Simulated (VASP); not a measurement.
# PtSe2 in VASP: further runs

Aim: see how the results for PtSe2 move with the level of theory and the settings. Levels: PBEsol, PBE+D3(BJ). Tasks: relaxation of cell and atoms.

All numbers are computed with VASP 6.6.1; they aren't measurements. Logs are shortened: lines on timing, memory, paths and dates and some standing lists are left out, and cuts for length are marked.

### Step 1. The structure

The cell holds a slab with vacuum, 3 atoms: a = 3.584 Å, b = 3.584 Å, c = 21.115 Å, α = 90.00°, β = 90.00°, γ = 120.00°.

The cell was built by a generator and needn't be a form met in nature.

### Step 2. Relaxation of cell and atoms, PBEsol

The input, INCAR:

```
SYSTEM = PtSe2
PREC = Accurate
ENCUT = 600
EDIFF = 1E-7
ISMEAR = 0
SIGMA = 0.03
LREAL = .FALSE.
LASPH = .TRUE.
NELM = 80
ALGO = Normal
ISIF = 3
LWAVE = .FALSE.
LCHARG = .FALSE.
GGA = PS
IBRION = 2
NSW = 90
EDIFFG = -0.005
LATTICE_CONSTRAINTS = .TRUE. .TRUE. .FALSE.
```

The input, KPOINTS:

```
Automatic mesh
0
G
  12 12 1
  0 0 0
```

The input, POSCAR:

```
PtSe2                                   
1.0
    3.5838260402      0.0000000000      0.0000000000
   -1.7919130201      3.1036843932      0.0000000000
    0.0000000000      0.0000000000     21.1145639800
  Pt              Se            
     1     2
Direct
     0.0000000000000000    0.0000000000000000    0.5000000000000000
     0.3333333300000021    0.6666666699999979    0.5691095334687064
     0.3333333300000021    0.6666666699999979    0.4308904665312936
```

Potentials or basis: VASP PAW PBE potentials, release 64 (Pt, Se).

The run is started by

```console
$ cat potpaw_PBE.64/Pt/POTCAR potpaw_PBE.64/Se/POTCAR > POTCAR
$ mpirun -np 1 vasp_std > vasp.out
```

OUTCAR:

```text
SYSTEM = PtSe2
   PREC = Accurate
   ENCUT = 600
   EDIFF = 1E-7
   ISMEAR = 0
   LREAL = .FALSE.
   LASPH = .TRUE.
   NELM = 80
   ISIF = 3
   GGA = PS
   IBRION = 2
   NSW = 90
   EDIFFG = -0.005

 ion  position               nearest neighbor table
   1  0.000  0.000  0.500-   2 2.53   3 2.53   2 2.53   3 2.53   2 2.53   3 2.53
   2  0.333  0.667  0.569-   1 2.53   1 2.53   1 2.53
   3  0.333  0.667  0.431-   1 2.53   1 2.53   1 2.53

  LATTYP: Found a hexagonal cell.
 ALAT       =     3.5838260402
 C/A-ratio  =     5.8916263633

  Lattice vectors:

 A1 = (   3.5838260402,   0.0000000000,   0.0000000000)
 A2 = (  -1.7919130201,   3.1036843932,   0.0000000000)
 A3 = (   0.0000000000,   0.0000000000,  21.1145639800)

Analysis of symmetry for initial positions (statically):
=====================================================================
 Subroutine PRICEL returns:
 Original cell was already a primitive cell.

 Routine SETGRP: Setting up the symmetry group for a
 hexagonal supercell.

 Subroutine GETGRP returns: Found 12 space group operations
 (whereof 12 operations were pure point group operations)
 out of a pool of 24 trial point group operations.

The static configuration has the point symmetry D_3h.

Analysis of symmetry for dynamics (positions and initial velocities):
=====================================================================
 Subroutine PRICEL returns:
 Original cell was already a primitive cell.

 Routine SETGRP: Setting up the symmetry group for a
 hexagonal supercell.

 Subroutine GETGRP returns: Found 12 space group operations
 (whereof 12 operations were pure point group operations)
 out of a pool of 24 trial point group operations.

The dynamic configuration has the point symmetry D_3h.

 Subroutine INISYM returns: Found 12 space group operations
 (whereof 12 operations are pure point group operations),
 and found     1 'primitive' translations

----------------------------------------------------------------------------------------

                                     Primitive cell

  volume of cell :     234.8587

  direct lattice vectors                    reciprocal lattice vectors
     3.583826040  0.000000000  0.000000000     0.279031401  0.161098854  0.000000000
    -1.791913020  3.103684393  0.000000000     0.000000000  0.322197709  0.000000000
     0.000000000  0.000000000 21.114563980     0.000000000  0.000000000  0.047360675

  length of vectors
     3.583826040  3.583826040 21.114563980     0.322197709  0.322197709  0.047360675

  position of ions in fractional coordinates (direct lattice)
     0.000000000  0.000000000  0.500000000
     0.333333330  0.666666670  0.569109533
     0.333333330  0.666666670  0.430890467

  ion indices of the primitive-cell ions
   primitive index   ion index
                 1           1
                 2           2
                 3           3

----------------------------------------------------------------------------------------

 KPOINTS: Automatic mesh

Automatic generation of k-mesh.
 Grid dimensions read from file:
 generate k-points for:   12   12    1

 Generating k-lattice:

  Cartesian coordinates                     Fractional coordinates (reciprocal lattice)
     0.023252617  0.013424905  0.000000000     0.083333333  0.000000000  0.000000000
     0.000000000  0.026849809  0.000000000     0.000000000  0.083333333  0.000000000
     0.000000000  0.000000000  0.047360675     0.000000000  0.000000000  1.000000000

  Length of vectors
     0.026849809  0.026849809  0.047360675

  Shift w.r.t. Gamma in fractional coordinates (k-lattice)
     0.000000000  0.000000000  0.000000000

 Subroutine IBZKPT returns following result:
 ===========================================

 Found     19 irreducible k-points:

 Following reciprocal coordinates:
            Coordinates               Weight
  0.000000  0.000000  0.000000      1.000000
  0.083333  0.000000  0.000000      6.000000
  0.166667  0.000000  0.000000      6.000000
  0.250000  0.000000  0.000000      6.000000
  0.333333  0.000000  0.000000      6.000000
  0.416667 -0.000000  0.000000      6.000000
[... 11 lines left out ...]
  0.333333  0.250000  0.000000     12.000000
  0.333333  0.333333  0.000000      2.000000
   k-points           NKPTS =     19   k-points in BZ     NKDIM =     19   number of bands    NBANDS=     15
   number of dos      NEDOS =    301   number of ions     NIONS =      3
   total plane-waves  NPLWV = 162000
   dimension x,y,z NGX =    30 NGY =   30 NGZ =  180
   dimension x,y,z NGXF=    60 NGYF=   60 NGZF=  360
   ions per type =               1   2
   NGX,Y,Z   is equivalent  to a cutoff of  13.92, 13.92, 14.17 a.u.
   NGXF,Y,Z  is equivalent  to a cutoff of  27.83, 27.83, 28.34 a.u.
 SYSTEM =  PtSe2
   PREC   = accura    normal or accurate (medium, high low for compatibility)
   ISTART =      0    job   : 0-new  1-cont  2-samecut
   ICHARG =      2    charge: 1-file 2-atom 10-const
   ISPIN  =      1    spin polarized calculation?
   LNONCOLLINEAR =      F non collinear calculations
   LSORBIT =      F    spin-orbit coupling
   LASPH  =      T    aspherical Exc in radial PAW
   ENCUT  =  600.0 eV  44.10 Ry    6.64 a.u.   7.16  7.16 42.17*2*pi/ulx,y,z
   NELM   =     80;   NELMIN=  2; NELMDL= -5     # of ELM steps
   EDIFF  = 0.1E-06   stopping-criterion for ELM
   LREAL  =      F    real-space projection
   EDIFFG = -.5E-02   stopping-criterion for IOM
   NSW    =     90    number of steps for IOM
   IBRION =      2    ionic relax: 0-MD 1-quasi-New 2-CG
   NFREE  =      1    steps in history (QN), initial steepest desc. (CG)
   ISIF   =      3    stress and relaxation
   ISYM   =      2    0-nonsym 1-usesym 2-fastsym
   POTIM  = 0.5000    time-step for ionic-motion
   TEBEG  =    0.0;   TEEND  =   0.0 temperature during run
   PSTRESS=    0.0 pullay stress
   NELECT =      22.0000    total number of electrons
   NUPDOWN=      -1.0000    fix difference up-down
   EMIN   =  10.00;   EMAX   =-10.00  energy-range for DOS
   EFERMI =   0.00;   METHOD = LEGACY
   ISMEAR =     0;   SIGMA  =   0.03  broadening in eV -4-tet -1-fermi 0-gaus
   EFERMI_NEDOS =   21; number of points for ismear=-14 and -15
   IALGO  =     38    algorithm
   IMIX   =      4    mixing-type and parameters
     AMIX     =   0.40;   BMIX     =  1.00
     AMIX_MAG =   1.60;   BMIX_MAG =  1.00
  volume/ion in A,a.u.               =      78.29       528.30
  Fermi-wavevector in a.u.,A,eV,Ry     =   0.743499  1.405009  7.521168  0.552790
  Thomas-Fermi vector in A             =   1.838629
   LORBIT       =      0    0 simple, 1 ext, 2 COOP (PROOUT), +10 PAW based schemes
   GGA     = PS    functional components
   LHFCALC =     F    Hartree Fock is set to
   AEXX    =    0.0000 exact exchange contribution
   IVDW    =     0    specifies the selected vdW correction
   LEPSILON=     F    determine dielectric tensor
   LRPA    =     F    only Hartree local field effects (RPA)
 conjugate gradient relaxation of ions
 non-spin polarized calculation
 Gauss-broadening in eV      SIGMA  =   0.03
  energy-cutoff  :      600.00
  volume of cell :      234.86
 maximum number of plane-waves:      7869
 NGX is ok and might be reduce to    30
   NGX = 15   NGY = 15   NGZ = 85

--------------------------------------- Ionic step        1  -------------------------------------------

 number of electron      22.0000002 magnetization

 Free energy of the ion-electron system (eV)
  ---------------------------------------------------
  ext. energy  EPLUGINS =         0.00000000
  ---------------------------------------------------
  free energy    TOTEN  =       -14.41995801 eV

  energy without entropy =      -14.41930775  energy(sigma->0) =      -14.41963288

------------------------ aborting loop because EDIFF is reached ----------------------------------------

  FORCE on cell =-STRESS in cart. coord.  units (eV):
  Direction    XX          YY          ZZ          XY          YZ          ZX
  --------------------------------------------------------------------------------------
  -------------------------------------------------------------------------------------
  Total       -0.0121298     -0.0121298      0.0241374      0.0000000      0.0000000     -0.0000000
  in kB       -0.0827477     -0.0827477      0.1646622      0.0000000      0.0000000     -0.0000000
  external PRESSURE =      -0.0002778 kB  Pullay stress =       0.0000000 kB

 VOLUME and BASIS-vectors are now :
 -----------------------------------------------------------------------------
  energy-cutoff  :      600.00
  volume of cell :      234.86
      direct lattice vectors                 reciprocal lattice vectors
     3.583826040  0.000000000  0.000000000     0.279031401  0.161098854  0.000000000
    -1.791913020  3.103684393  0.000000000     0.000000000  0.322197709  0.000000000
     0.000000000  0.000000000 21.114563980     0.000000000  0.000000000  0.047360675
[... 112 lines left out ...]
 POSITION                                       TOTAL-FORCE (eV/Angst)
 -----------------------------------------------------------------------------------
      3.58195      0.00000     10.55728         0.000000     -0.000000      0.000000
     -0.00000      2.06804     12.01868        -0.000000      0.000000     -0.004525
     -0.00000      2.06804      9.09589        -0.000000     -0.000000      0.004525
 -----------------------------------------------------------------------------------
    total drift:                                0.000012     -0.000007     -0.000000

  FREE ENERGIE OF THE ION-ELECTRON SYSTEM (eV)
  ---------------------------------------------------
  free  energy   TOTEN  =       -14.4199817600 eV

  energy  without entropy=      -14.4193334449  energy(sigma->0) =      -14.41965760

--------------------------------------- Ionic step        5  -------------------------------------------

 number of electron      22.0000002 magnetization

 Free energy of the ion-electron system (eV)
  ---------------------------------------------------
  ext. energy  EPLUGINS =         0.00000000
  ---------------------------------------------------
  free energy    TOTEN  =       -14.41998405 eV

  energy without entropy =      -14.41933568  energy(sigma->0) =      -14.41965987

 E-fermi :  -1.8571     XC(G=0):  -3.4123

 val. band max:       -1.9295199789   @ k =   0.0833   0.0833   0.0000
 cond. band min:      -1.8479281126   @ k =   0.2500   0.0000   0.0000
 fundamental gap:      0.0815918663
 Fermi energy:        -1.8570820081

 k-point     1 :       0.0000    0.0000    0.0000
  band No.  band energies     occupation
      1     -17.1763      2.00000
      2     -15.4465      2.00000
      3      -8.4378      2.00000
      4      -6.9444      2.00000
      5      -6.9444      2.00000
      6      -6.3090      2.00000
      7      -6.3090      2.00000
      8      -4.4588      2.00000
      9      -3.4641      2.00000
     10      -1.2020      0.00000
     11      -1.2020      0.00000
     12      -0.9427      0.00000
     13      -0.9427      0.00000
     14       0.8329      0.00000
     15       2.4866      0.00000
[... 344 lines left out ...]
 POSITION                                       TOTAL-FORCE (eV/Angst)
 -----------------------------------------------------------------------------------
     -0.00000      0.00000     10.55728         0.000000     -0.000000      0.000000
     -0.00000      2.06794     12.01833        -0.000000      0.000000      0.000794
     -0.00000      2.06794      9.09623        -0.000000     -0.000000     -0.000794
 -----------------------------------------------------------------------------------
    total drift:                                0.000012     -0.000007     -0.000000

  FREE ENERGIE OF THE ION-ELECTRON SYSTEM (eV)
  ---------------------------------------------------
  free  energy   TOTEN  =       -14.4199840517 eV

  energy  without entropy=      -14.4193356816  energy(sigma->0) =      -14.41965987

 reached required accuracy - stopping structural energy minimisation
```

Run time: 4.9 min. Hardware: 1 thread of Intel Xeon Platinum 8259CL at 2.50GHz (Skylake/Cascade Lake), shared host; peak memory 0.47 GiB.

Results:

```
Free energy                            : -14.4200 eV
Relaxed volume                         : 78.20 Å³/atom
Relaxed cell                           : a = 3.582 Å, b = 3.582 Å, c = 21.115 Å, α = 90.00°, β = 90.00°, γ = 120.00°
Space group after relaxing (to 0.05 Å) : P-6m2 (No. 187)
Energy gained by relaxing              : 0.0 meV/atom
Ionic steps                            : 5
Band gap on the k mesh                 : none (metal or under the smearing width)
```

Final structure:
```
Pt Se
1.0
     3.58179    0.00000    0.00000
    -1.79089    3.10192    0.00000
     0.00000    0.00000   21.11456
Pt Se
1 2
Cartesian
  0.0000 0.0000 10.5573
  0.0000 2.0679 12.0183
  0.0000 2.0679 9.0962
```

Caveat: the PAW data sets were made with another functional, which shifts forces and pressure a little. Spin-orbit coupling is left out, which matters for the levels of Pt.

### Step 3. Relaxation of cell and atoms, PBE+D3(BJ)

This run uses another cell than the first one, of 67.08 Å³/atom, 0.857 times its volume.

The input, INCAR:

```
PREC = Accurate ; ENCUT = 600
EDIFF = 1E-6 ; ISMEAR = 0
SIGMA = 0.03 ; LREAL = False
LASPH = True ; NELM = 80
ALGO = Normal ; ISIF = 3
LWAVE = False ; LCHARG = False
GGA = PE ; IVDW = 12
IBRION = 2 ; NSW = 90
EDIFFG = -0.01 ; LATTICE_CONSTRAINTS = .TRUE. .TRUE. .FALSE.
KPAR = 4
```

The input, KPOINTS:

```
regular mesh
0
Gamma
  12 12 1
```

The input, POSCAR:

```
PtSe2
1.0
    3.3175241600      0.0000000000      0.0000000000
   -1.6587620800      2.8730602000      0.0000000000
    0.0000000000      0.0000000000     21.1145639800
Pt Se
1 2
Direct
    0.0000000000      0.0000000000      0.5000000000
    0.3333333300      0.6666666700      0.5737539300
    0.3333333300      0.6666666700      0.4262460700
```

Potentials or basis: VASP PAW PBE potentials, release 64 (Pt, Se).

The run is started by

```console
$ cat potpaw_PBE.64/Pt/POTCAR potpaw_PBE.64/Se/POTCAR > POTCAR
$ mpirun -np 4 vasp_std > vasp.out
```

OUTCAR:

```text
PREC = Accurate
   ENCUT = 600
   EDIFF = 1E-6
   ISMEAR = 0
   LREAL = False
   LASPH = True
   NELM = 80
   ISIF = 3
   GGA = PE
   IVDW = 12
   IBRION = 2
   NSW = 90
   EDIFFG = -0.01
 IVDW          = 12

 ion  position               nearest neighbor table
   1  0.000  0.000  0.500-   2 2.47   3 2.47   2 2.47   3 2.47   2 2.47   3 2.47
   2  0.333  0.667  0.574-   1 2.47   1 2.47   1 2.47
   3  0.333  0.667  0.426-   1 2.47   1 2.47   1 2.47

  LATTYP: Found a hexagonal cell.
 ALAT       =     3.3175241600
 C/A-ratio  =     6.3645546985

  Lattice vectors:

 A1 = (   3.3175241600,   0.0000000000,   0.0000000000)
 A2 = (  -1.6587620800,   2.8730602000,   0.0000000000)
 A3 = (   0.0000000000,   0.0000000000,  21.1145639800)

[... 297 lines left out ...]

 number of electron      21.9999999 magnetization

------------------------ aborting loop because EDIFF is reached ----------------------------------------
[... 77 lines left out ...]
--------------------------------------- Ionic step       10  -------------------------------------------

 number of electron      21.9999998 magnetization

 Free energy of the ion-electron system (eV)
  ---------------------------------------------------
  ext. energy  EPLUGINS =         0.00000000
  ---------------------------------------------------
  free energy    TOTEN  =       -12.92188722 eV

  energy without entropy =      -12.92109600  energy(sigma->0) =      -12.92149161

 E-fermi :  -1.8448     XC(G=0):  -3.4315

 val. band max:       -1.8841085134   @ k =   0.0833   0.0833   0.0000
 cond. band min:      -1.8374719419   @ k =   0.2500   0.0000   0.0000
 fundamental gap:      0.0466365715
 Fermi energy:        -1.8447821716

 k-point     1 :       0.0000    0.0000    0.0000
  band No.  band energies     occupation
      1     -16.9351      2.00000
      2     -15.3731      2.00000
      3      -8.2635      2.00000
      4      -6.6964      2.00000
      5      -6.6964      2.00000
      6      -6.1267      2.00000
      7      -6.1267      2.00000
      8      -4.4413      2.00000
      9      -3.5039      2.00000
     10      -1.1686      0.00000
     11      -1.1686      0.00000
     12      -0.9370      0.00000
     13      -0.9370      0.00000
     14       0.9629      0.00000
[... 357 lines left out ...]
  FREE ENERGIE OF THE ION-ELECTRON SYSTEM (eV)
  ---------------------------------------------------
  free  energy   TOTEN  =       -13.8500699018 eV

  energy  without entropy=      -13.8492786808  energy(sigma->0) =      -13.84967429

 reached required accuracy - stopping structural energy minimisation
```

OSZICAR:

```text
N       E                     dE             d eps       ncg     rms          rms(c)
DAV:   1     0.176437484703E+03    0.17644E+03   -0.84586E+03   570   0.124E+03
DAV:   2     0.287475872003E+01   -0.17356E+03   -0.16755E+03   852   0.209E+02
DAV:   3    -0.126913868124E+02   -0.15566E+02   -0.15450E+02   717   0.741E+01
[... 122 lines left out ...]
DAV:   3    -0.129225675588E+02    0.28205E-02   -0.74295E-03   647   0.838E-01    0.294E-01
DAV:   4    -0.129219039332E+02    0.66363E-03   -0.46766E-03   696   0.414E-01    0.942E-02
DAV:   5    -0.129218996211E+02    0.43121E-05   -0.13517E-04   640   0.847E-02    0.603E-02
DAV:   6    -0.129218875989E+02    0.12022E-04   -0.86187E-05   717   0.870E-02    0.868E-03
DAV:   7    -0.129218872193E+02    0.37965E-06   -0.40363E-06   650   0.168E-02
  10 F= -.13850070E+02 E0= -.13849674E+02  d E =-.118526E-02
```

CONTCAR:

```text
PtSe2
   1.00000000000000
     3.5843558693070148    0.0000000000000000    0.0000000000000000
    -1.7921779346535074    3.1041432387382164    0.0000000000000000
     0.0000000000000000    0.0000000000000000   21.1145639799999998
  Pt              Se
     1     2
Direct
     0.0000000000000000    0.0000000000000000    0.5000000000000000
     0.3333333300000021    0.6666666699999979    0.5706239196433541
     0.3333333300000021    0.6666666699999979    0.4293760803566458

  0.00000000E+00  0.00000000E+00  0.00000000E+00
  0.00000000E+00  0.00000000E+00  0.00000000E+00
  0.00000000E+00  0.00000000E+00  0.00000000E+00
```

Run time: 3.6 min. Hardware: 4 MPI ranks of AMD EPYC 7R43 (Zen 3), shared host; peak memory 0.42 GiB.

What came out:

- Free energy: -13.8501 eV
- Relaxed volume: 78.31 Å³/atom
- Relaxed cell: a = 3.584 Å, b = 3.584 Å, c = 21.115 Å, α = 90.00°, β = 90.00°, γ = 120.00°
- Space group after relaxing (to 0.05 Å): P-6m2 (No. 187)
- Energy gained by relaxing: 132.1 meV/atom
- Ionic steps: 10
- Band gap on the k mesh: none (metal or under the smearing width)
- Dispersion energy per atom: -0.309 eV

The path:
```tsv
step	energy change (eV)	largest force (eV/Å)	pressure (GPa)	volume (Å³)
1	0.0000	1.5280	4.57	201.25
2	-0.0779	1.5641	-2.87	243.68
3	-0.3406	0.4269	-0.22	222.06
4	-0.3406	0.3967	-0.15	221.63
5	-0.3568	0.3713	-0.16	224.06
6	-0.3891	0.2163	-0.21	231.41
7	-0.3666	0.1849	-0.20	246.48
8	-0.3951	0.1057	-0.21	235.95
9	-0.3908	0.2282	0.47	232.77
10	-0.3962	0.0018	0.00	234.93
```

Final structure:
```
Pt Se
1.0
     3.58436    0.00000    0.00000
    -1.79218    3.10414    0.00000
     0.00000    0.00000   21.11456
Pt Se
1 2
Direct
  0.00000 0.00000 0.50000
  0.33333 0.66667 0.57062
  0.33333 0.66667 0.42938
```

Levels at points of the mesh, in eV from the Fermi level:
```
           k point  band 8  band 9  band 10  band 11  band 12  band 13  band 14  band 15
(0.00, 0.00, 0.00)   -2.60   -1.66     0.68     0.68     0.91     0.91     2.81     4.32
(0.50, 0.00, 0.00)   -2.90   -2.74    -1.97    -1.48     1.08     1.43     3.06     5.85
```

Caveat: the volume moved by over 15 % at a fixed basis, so the end points are rough.

(Part 1 of 2 ends here.)
